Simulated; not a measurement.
All numbers below come from an electronic-structure code, DFT PBE, scalar-relativistic, plane waves, PAW. Cutoff 420 eV, Γ-centred meshes of about 0.25 Å⁻¹ or finer for metals and 0.3 Å⁻¹ for insulators (2π included), Gaussian smearing. No spin polarisation.

Relaxed structures of Ag₂WS₄, with energies over the first row. Coordination counts S atoms around Ag and W (those within 1.25 times the shortest such distance or 1.15 times the sum of covalent radii, 1.27 where that leaves under three).

| # | form | sites | V (Å³/atom) | coordination | ΔE (meV/atom) |
| --- | --- | --- | --- | --- | --- |
| 1 | I-42m | Ag 4d; W 2a; S 8i | 26.6 | Ag 4, W 4 | 0 |
| 2 | P-62m | Ag 2d; W 1b; S 3g, 1a | 29.5 | Ag 3, W 5 | 208 |

A further structure, relaxed alike:

```yaml
crystal:
  lattice:
    - [5.76533, 0.00000, 0.00000]
    - [0.00000, 5.76533, 0.00000]
    - [0.00000, 0.00000, 5.47974]
  atoms:
    - { symbol: Ag, position: [0.00000, 0.50000, 0.50000] }
    - { symbol: Ag, position: [0.50000, 0.00000, 0.50000] }
    - { symbol: W, position: [0.00000, 0.00000, 0.00000] }
    - { symbol: S, position: [0.77078, 0.77078, 0.21892] }
    - { symbol: S, position: [0.22922, 0.77078, 0.78108] }
    - { symbol: S, position: [0.22922, 0.22922, 0.21892] }
    - { symbol: S, position: [0.77078, 0.22922, 0.78108] }
```

Question: Place it among the others.

Answer: It falls between rows 1 and 2, 25 meV/atom above row 1, with space group P-42m (No. 111) and 26.0 Å³/atom. Counting S atoms around Ag and W, this cell and row 1 both have Ag 4, W 4. Ag is surrounded by 4 S at 2.56 Å; W is surrounded by 4 S at 2.22 Å; S has 1 W at 2.22 Å and 2 Ag at 2.56 Å.

Spin–orbit coupling, which can matter for W, is left out. With atoms moved at random, row 1 and the further cell came back. Row 2 had no clear such test and can be a saddle point.

Cost: 3 of the runs behind this (PBE cell relaxation; inputs of 7 atoms) needed 68 s to 6.3 min of wall time each, on one thread of Intel Xeon Platinum 8259CL (Skylake/Cascade Lake). Launch command: `dft run input.yaml --threads 1 --pin off --max-ram 2560MiB --backend cpu --events-out ev --progress --plain --runs-dir out`. The hosts were shared, so the times are rough. The program was a development build.
